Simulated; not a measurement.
An input (plane waves, PAW) for CsCl-type GdCd that has something wrong with it:

```yaml
crystal:
  lattice:
    - [3.7856738153, 0.0, 0.0]
    - [0.0, 3.7856738153, 0.0]
    - [0.0, 0.0, 3.7856738153]
  atoms:
    - { symbol: Gd, position: [0.0, 0.0, 0.0], spin: 7.0 }
    - { symbol: Cd, position: [0.5, 0.5, 0.5] }
basis:
  ecutwfc: 420
  ecutrho_ratio: 4
kpoints:
  mp_grid: { grid: [8, 8, 8] }
hamiltonian:
  xc: pbe
  hubbard: { sites: [{ species: Gd, l: f, u_eff: 6.0 }] }
scf:
  occupations: { method: gaussian, width: 0.05 }
  max_iter: 50
output:
  FORCES: true
  stress: true
magnetization:
  spin_polarized: true
```

Launched as:
```sh
dft run input.yaml --threads 2 --pin off --max-ram 2662MiB --backend cpu --events-out ev --progress --plain --runs-dir out
```

Problem. What is wrong with it?

Solution. A misspelt key. Against the sound input: output.forces: "forces" → "FORCES" (the cap on iterations is only a precaution).

What the program printed:

```
Error: YAML parse error: error: line 21 column 3: unknown field `FORCES`, expected one of write_density, write_potential, write_potential_components, volumetric_format, write_bands, fatbands, populations, hubbard, elf, band_densities, bader, dos, optics, efg, charged_corrections, wannier, polarization, topological_invariants, transmission, current_voltage, crpa, pair_interaction, rpa_energy, embedding, core_levels, xc_energy_on_converged_density, boltztrap, local_orbitals, orbitals, eigenstates, states_by_energy, atomic_orbital_hamiltonian, active_space, given_orbital_levels, support_matrices, forces, stress, cutoff_correction, eigenvalues, band_residual_tolerance, publish_guard_bands
  --> <input>:21:3
   |
```

The input was refused before any iteration. Run time: 0.02 s on 2 threads of Arm Neoverse V2, on a shared host, peak memory 0.023 GiB. The run before the change (PBE+U (U_eff = 6 eV on Gd 4f), 420 eV, 8×8×8 mesh) gave:

| run | P (GPa) | gap on the mesh (eV) | cell moment (μB) | largest force component (eV/Å) |
| --- | --- | --- | --- | --- |
| sound | 0.0 | metal | 7.92 | 0.000 |

The two runs also differ in their start: the sound one had the moments 8.14, 0.00 μB typed, and went on from the state of an earlier run.

The cell came from substitution into a structure type; whether the compound takes it is for experiment to say.

Of that run: The run wasn't fully tested for a lower electronic state.
